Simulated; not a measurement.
**BeCd3S4 under compression: one row to predict**

The structure comes from a proposed guess, relaxed at this level; another structure or a mixture of phases may lie lower.

Theory: DFT PBE, scalar-relativistic, plane waves, PAW. The final run on the 16-atom cell used 420 eV, a Γ-centred 4×4×4 mesh, 0.02 eV smearing and no spin polarisation.

```xyz
16
Lattice="7.9645 0.0000 0.0000 0.0000 6.9092 0.0000 0.0000 0.0000 6.5433" Properties=species:S:1:pos:R:3 pbc="T T T"
Be    0.0000    5.7139    6.4974
Be    3.9823    1.1953    3.2258
Cd    5.9520    4.6442    3.2500
Cd    2.0125    4.6442    3.2500
Cd    0.0000    1.0430    3.2261
Cd    1.9698    2.2650    6.5216
Cd    5.9948    2.2650    6.5216
Cd    3.9823    5.8662    6.4977
S     0.0000    5.6725    2.0835
S     0.0000    0.8133    5.7847
S     1.7644    4.7164    5.8009
S     6.2001    4.7164    5.8009
S     3.9823    1.2366    5.3551
S     3.9823    6.0959    2.5131
S     2.2179    2.1927    2.5293
S     5.7467    2.1927    2.5293
```

The cell was set to several volumes, with shape and atoms relaxed at each where symmetry leaves them free. Pressure is positive in compression, and energies count from the lowest row.

| row | V (Å³/atom) | P (GPa) | ΔE (meV/atom) | gap on mesh (eV) |
| --- | --- | --- | --- | --- |
| 1 | 19.804 | 10.24 | 77.1 | 1.98 |
| 2 | 20.479 | 7.04 | 40.9 | 1.90 |
| 3 | 21.154 | ? | ? | ? |
| 4 | 21.829 | 1.97 | 4.0 | 1.74 |
| 5 | 22.504 | -0.01 | 0.0 | 1.66 |
| 6 | 23.179 | -1.70 | 3.7 | 1.58 |
| 7 | 23.854 | -3.14 | 14.0 | 1.50 |
| 8 | 24.754 | -4.73 | 36.2 | 1.39 |

Question: Find B = −V·ΔP/ΔV from rows 4 and 6 and from rows 1 and 2, and from the two its slope B′ and its value B0 at zero pressure.

Answer: Rows 4 and 6 give −(21.829 + 23.179)/2 × (-1.70 − (1.97))/(23.179 − 21.829) = 61.2 GPa at a mean pressure of 0.14 GPa. Rows 1 and 2 give −(19.804 + 20.479)/2 × (7.04 − (10.24))/(20.479 − 19.804) = 95.5 GPa at a mean pressure of 8.64 GPa. So B′ = (95.5 − 61.2)/(8.64 − (0.14)) = 4.04 and B0 = 61.2 − 4.04 × (0.14) = 60.6 GPa. A third-order Birch–Murnaghan fit to all the energies gives B0 = 60.9 GPa and B′ = 4.3.

Question: Estimate the pressure and energy of row 3.

Answer: From row 5, V0 = 22.504 × (1 + (-0.01)/60.6) = 22.500 Å³/atom. Murnaghan's form P = (B0/B′)·[(V0/V)^B′ − 1] gives (60.6/4.04) × [(22.500/21.154)^4.04 − 1] = 4.25 GPa; the computed pressure is 4.30 GPa, so the estimate is off by -0.05 GPa. The work of compression from row 4, with the mean of the two pressures, gives ΔE = 4.0 + (4.25 + 1.97)/2 × (21.829 − 21.154)/160.2 × 1000 = 17.1 meV/atom (1 eV/Å³ = 160.2 GPa); the computed value is 17.1 meV/atom.

Question: Fit the gap against pressure through the other rows and estimate it at the computed pressure of row 3.

Answer: Over the 7 rows the mean pressure is 1.3814 GPa and the mean gap is 1.679 eV. The sums of products of deviations are S_xx = 180.1 and S_xy = 6.86, so the slope is 6.86/180.1 = 0.03809 (r = 0.99, rms misfit 0.03 eV). At 4.30 GPa the line gives 1.679 + (0.03809) × (4.30 − 1.3814) = 1.79 eV. The computed value is 1.82 eV, so the line is off by -0.03 eV, no more than the largest miss among the fitted rows (0.06 eV).

Kohn–Sham gaps at this level usually fall short of measured ones. All volumes keep the k mesh of the relaxed cell. A later test with randomly moved atoms came back to the same energy, though modes that don't fit the test's cell weren't probed.

Wall-clock times with 16 atoms in the input, where recorded: PBE cell relaxation (2 runs), 87 s to 5.2 min each; PBE fixed-volume relaxation (7 runs), 4.1 to 5.2 min each. They ran on one thread of Intel Xeon Platinum 8259CL (Skylake/Cascade Lake). Launch command: `dft run input.yaml --threads 1 --pin off --max-ram 2560MiB --backend cpu --events-out ev --progress --plain --runs-dir out`. Each time covers all that its run computed. The hosts were shared with other jobs. The program was a development build.
